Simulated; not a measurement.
A relaxation of cell and atoms of an ordered 8-atom cell of In4AsN3 on the zincblende lattice (Pmm2) with the program, at the level r2SCAN. The starting cell comes from a relaxation with PBE.

```yaml
crystal:
  lattice:
    - [3.6950806487, 0.0, 0.0]
    - [0.0, 7.6160473958, 0.0]
    - [0.0, 0.0, 5.3329181017]
  atoms:
    - { symbol: "N", position: [0.0, 0.2278468692, 0.0039999437] }
    - { symbol: In, position: [0.5, 0.2154004059, 0.7745024899] }
    - { symbol: "N", position: [0.5, 0.0, 0.5038188097] }
    - { symbol: In, position: [0.0, 0.0, 0.2717758527] }
    - { symbol: "N", position: [0.0, 0.7721531308, 0.0039999437] }
    - { symbol: In, position: [0.5, 0.7845995941, 0.7745024899] }
    - { symbol: As, position: [0.5, 0.5, 0.5059174506] }
    - { symbol: In, position: [0.0, 0.5, 0.1614830199] }
kpoints:
  mp_grid: { grid: [6, 4, 4] }
hamiltonian:
  xc: r2scan
scf:
  occupations: { method: fermi_dirac, width: 0.02 }
relax:
  f_tol: 0.005
  cell: {}
```

The trajectory has 7 recorded frames, each with fractional positions and then forces in eV/Å along x, y and z. Some frames, the last among them, repeat a geometry solved again on a basis re-selected at its cell; pressure is positive in compression.

Step 1: energy 0.0 meV/atom from step 1, largest force component 0.246 eV/Å, pressure -3.32 GPa; a = 3.695 Å, b = 7.616 Å, c = 5.333 Å, α = 90.00°, β = 90.00°, γ = 90.00°
```
N  0.0000 0.2278 0.0040     0.000  -0.028  -0.025
In 0.5000 0.2154 0.7745     0.000   0.042  -0.051
N  0.5000 0.0000 0.5038     0.000   0.000   0.053
In 0.0000 0.0000 0.2718     0.000   0.000  -0.006
N  0.0000 0.7722 0.0040     0.000   0.028  -0.025
In 0.5000 0.7846 0.7745     0.000  -0.042  -0.051
As 0.5000 0.5000 0.5059     0.000   0.000  -0.143
In 0.0000 0.5000 0.1615     0.000   0.000   0.246
```

Step 2: energy -6.8 meV/atom from step 1, largest force component 0.143 eV/Å, pressure +1.33 GPa; a = 3.686 Å, b = 7.492 Å, c = 5.201 Å, α = 90.00°, β = 90.00°, γ = 90.00°
```
N  0.0000 0.2281 0.0030     0.000   0.002   0.008
In 0.5000 0.2178 0.7741     0.000  -0.120   0.075
N  0.5000 0.0000 0.5025     0.000   0.000   0.003
In 0.0000 0.0000 0.2733     0.000   0.000  -0.047
N  0.0000 0.7719 0.0030     0.000  -0.002   0.008
In 0.5000 0.7822 0.7741     0.000   0.120   0.075
As 0.5000 0.5000 0.5030     0.000   0.000   0.022
In 0.0000 0.5000 0.1670     0.000   0.000  -0.143
```

Q: Estimate where the relaxation ends.

A:
Step 3: energy -7.9 meV/atom from step 1, largest force component 0.036 eV/Å, pressure -0.06 GPa; a = 3.703 Å, b = 7.528 Å, c = 5.215 Å, α = 90.00°, β = 90.00°, γ = 90.00°
```
N  0.0000 0.2279 0.0029     0.000  -0.022   0.009
In 0.5000 0.2161 0.7754     0.000   0.031  -0.028
N  0.5000 0.0000 0.5020     0.000   0.000   0.019
In 0.0000 0.0000 0.2728     0.000   0.000  -0.006
N  0.0000 0.7721 0.0029     0.000   0.022   0.009
In 0.5000 0.7839 0.7754     0.000  -0.031  -0.028
As 0.5000 0.5000 0.5039     0.000   0.000  -0.011
In 0.0000 0.5000 0.1649     0.000   0.000   0.036
```

Step 4: energy -7.9 meV/atom from step 1, largest force component 0.011 eV/Å, pressure -0.02 GPa; a = 3.703 Å, b = 7.535 Å, c = 5.208 Å, α = 90.00°, β = 90.00°, γ = 90.00°
```
N  0.0000 0.2279 0.0031     0.000  -0.005   0.001
In 0.5000 0.2166 0.7750     0.000  -0.011  -0.004
N  0.5000 0.0000 0.5024     0.000   0.000   0.009
In 0.0000 0.0000 0.2729     0.000   0.000  -0.011
N  0.0000 0.7721 0.0031     0.000   0.005   0.001
In 0.5000 0.7834 0.7750     0.000   0.011  -0.004
As 0.5000 0.5000 0.5035     0.000   0.000   0.003
In 0.0000 0.5000 0.1649     0.000   0.000   0.007
```

Step 5: energy -7.9 meV/atom from step 1, largest force component 0.006 eV/Å, pressure 0.00 GPa; a = 3.704 Å, b = 7.534 Å, c = 5.206 Å, α = 90.00°, β = 90.00°, γ = 90.00°
```
N  0.0000 0.2279 0.0030     0.000  -0.002   0.001
In 0.5000 0.2165 0.7750     0.000  -0.002   0.001
N  0.5000 0.0000 0.5023     0.000   0.000   0.005
In 0.0000 0.0000 0.2728     0.000   0.000  -0.006
N  0.0000 0.7721 0.0030     0.000   0.002   0.001
In 0.5000 0.7835 0.7750     0.000   0.002   0.001
As 0.5000 0.5000 0.5037     0.000   0.000  -0.002
In 0.0000 0.5000 0.1651     0.000   0.000  -0.001
```

Step 6: energy -7.9 meV/atom from step 1, largest force component 0.002 eV/Å, pressure 0.00 GPa; a = 3.704 Å, b = 7.535 Å, c = 5.206 Å, α = 90.00°, β = 90.00°, γ = 90.00°
```
N  0.0000 0.2279 0.0030     0.000   0.001   0.000
In 0.5000 0.2165 0.7750     0.000   0.000  -0.001
N  0.5000 0.0000 0.5024     0.000   0.000   0.000
In 0.0000 0.0000 0.2727     0.000   0.000   0.002
N  0.0000 0.7721 0.0030     0.000  -0.001   0.000
In 0.5000 0.7835 0.7750     0.000   0.000  -0.001
As 0.5000 0.5000 0.5037     0.000   0.000   0.000
In 0.0000 0.5000 0.1651     0.000   0.000   0.000
```

Step 7: energy -7.8 meV/atom from step 1, largest force component 0.002 eV/Å, pressure 0.00 GPa; a = 3.704 Å, b = 7.535 Å, c = 5.206 Å, α = 90.00°, β = 90.00°, γ = 90.00°
```
N  0.0000 0.2279 0.0030     0.000   0.001   0.000
In 0.5000 0.2165 0.7750     0.000   0.000  -0.001
N  0.5000 0.0000 0.5024     0.000   0.000   0.000
In 0.0000 0.0000 0.2727     0.000   0.000   0.002
N  0.0000 0.7721 0.0030     0.000  -0.001   0.000
In 0.5000 0.7835 0.7750     0.000   0.000  -0.001
As 0.5000 0.5000 0.5037     0.000   0.000   0.000
In 0.0000 0.5000 0.1651     0.000   0.000   0.000
```

The walk took 6 steps, besides SCFs solved again on a fresh basis, and changed the volume by -3.2 %. The last SCF, on a fresh basis, lies 7.8 meV an atom below the first. Final cell: space group Pmm2 (No. 25), orthorhombic; conventional cell a = 3.704 Å, b = 7.535 Å, c = 5.206 Å, 18.16 Å³ an atom. Around N lie 4 In at 2.20–2.22 Å; around In lie 3 N at 2.16–2.20 Å and 1 As at 2.56 Å; around N lie 4 In at 2.16–2.20 Å; around In lie 4 N at 2.20–2.22 Å; around As lie 4 In at 2.56 Å; around In lie 2 N at 2.22 Å and 2 As at 2.56 Å.

Command: `dft run input.yaml --threads 4 --pin off --max-ram 6451MiB --backend cpu --events-out ev --progress --plain --runs-dir out`.

Q: It ran on 4 threads of Intel(R) Xeon(R) Processor @ 2.50GHz (Skylake/Cascade Lake), on a shared host, load about 0.9 per core. About how long did it take, and what peak of host memory did it reach?

A: About 2.8 min, with a peak of 0.9 GiB.

Note: simulated data, non-magnetic, for a generated structure that need not be the stable one.
